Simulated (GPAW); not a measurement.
# TiO in GPAW: convergence with k mesh

TiO:

```
CELL_PARAMETERS angstrom
3.00939 0.00000 0.00000
0.00000 3.00939 0.00000
0.00000 0.00000 3.68042
ATOMIC_POSITIONS crystal
Ti 0.00000 0.00000 0.00000
O 0.00000 0.00000 0.50000
```

The cell was built by a generator and needn't be a form met in nature.

- Program: GPAW 26.7.0
- Task: convergence study
- Functional: PBE
- Potentials or basis: GPAW PAW data sets (gpaw-data 1.2.1)
- Cutoff: 800 eV
- Basis: pw
- k mesh: 2 × 2 × 2
- Occupations: fermi-dirac, width 0.05 eV
- Spin: no spin polarisation

These are the settings of the first run; the series varies k mesh, with any setting tied to it.

Hardware: 1 thread of Arm Neoverse V1 (shared host).

| k mesh | energy less the tightest run, at zero smearing (meV/atom) | pressure (GPa) | SCF cycles | CPU time (s) | peak memory (GiB) |
| --- | --- | --- | --- | --- | --- |
| 2 × 2 × 2 | -35.94 | 1.10 | 10 | 4.8 | 0.14 |
| 3 × 3 × 3 | -41.19 | -0.09 | 11 | 5 | 0.14 |
| 4 × 4 × 3 | 38.01 | 0.55 | 11 | 7.7 | 0.14 |
| 5 × 5 × 4 | 27.79 | 0.99 | 11 | 11 | 0.15 |
| 6 × 6 × 5 | 2.25 | 0.55 | 11 | 17 | 0.16 |
| 7 × 7 × 6 | 5.54 | 0.50 | 11 | 21 | 0.17 |
| 8 × 8 × 7 | 3.46 | 0.77 | 11 | 30 | 0.18 |
| 10 × 10 × 8 | -2.82 | 0.61 | 11 | 51 | 0.23 |
| 12 × 12 × 10 | 0.00 | 0.55 | 11 | 80 | 0.28 |

Against the tightest run, the pressure stays within 0.1 GPa from 10 × 10 × 8 on. Not settled before the last step: the energy (to 1 meV/atom). Meshes of other sizes hit other points, so gaps and Fermi surfaces needn't settle smoothly. The tightest run that finished is the yardstick and may itself not be fully converged.

Caveat, for the tightest run too: semilocal functionals often make such compounds metallic where correlation or magnetic order opens a gap, which also shifts bond lengths.
